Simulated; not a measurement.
The calculation used DFT PBE, scalar-relativistic, plane waves, PAW. Settings: cutoff 420 eV, Γ-centred meshes spaced at most about 0.3 Å⁻¹, and about 0.25 Å⁻¹ or finer for metals (2π included), Gaussian smearing. No spin polarisation.

All energies are static (0 K, no zero-point motion).

Two relaxed structures of Ga4As3N:

A. Space group Cmmm (No. 65), orthorhombic, a = 8.425 Å, b = 10.653 Å, c = 3.120 Å. Ga on a site of symmetry 2mm has 2 N at 2.15 Å, 2 As at 2.74 Å, 3 Ga at 2.95–3.12 Å and 2 As at 3.15 Å; Ga on a site of symmetry m2m has 5 As at 2.52–2.63 Å, 1 N at 2.81 Å and 2 Ga at 3.12 Å; around As on a site of symmetry 2/m lie 6 Ga at 2.63–2.74 Å and 2 As at 3.12 Å; As on a site of symmetry mmm is surrounded by 2 Ga at 2.52 Å; N has 4 Ga at 2.15 Å and 2 Ga at 2.81 Å.

B. Space group Pm-3m (No. 221), cubic, a = 5.195 Å. Around Ga on a site of symmetry 4/mmm lie 2 N at 2.60 Å and 4 As at 2.60 Å; Ga on a site of symmetry m-3m has 6 As at 2.60 Å; As is surrounded by 6 Ga at 2.60 Å; around N lie 6 Ga at 2.60 Å.

Problem. Which would you expect to be lower, and how large is the difference?

Solution. A is lower, by 120 meV/atom. A has space group Cmmm (No. 65), 17.5 Å³/atom and no gap on its mesh; B has As and N ordered on rock salt sites, space group Pm-3m (No. 221), 17.5 Å³/atom and no gap. Counting As or N atoms around Ga (for each partner element, those within 1.25 times its shortest distance or 1.15 times the sum of covalent radii, where it is the nearest in units of that sum or under 1.3; a plus sign parts groups by distance over the sum of covalent radii; a slash parts the counts of unlike sites), A has Ga 5/4+2 and B has Ga 4/6. Even the lower one lies +0.20 eV/atom against the reference forms of the elements (uncorrected), so neither is stable at this level. Both come from invented guesses. The lowest form computed isn't among them: it has As and N ordered on rock salt sites, space group I4/mmm (No. 139), 17.6 Å³/atom and lies 69 meV/atom below the best shown.

Cells relaxed within their symmetry can be saddle points. Some structure types and database cells were kept out of the candidates from the start, so a known form may be missing.
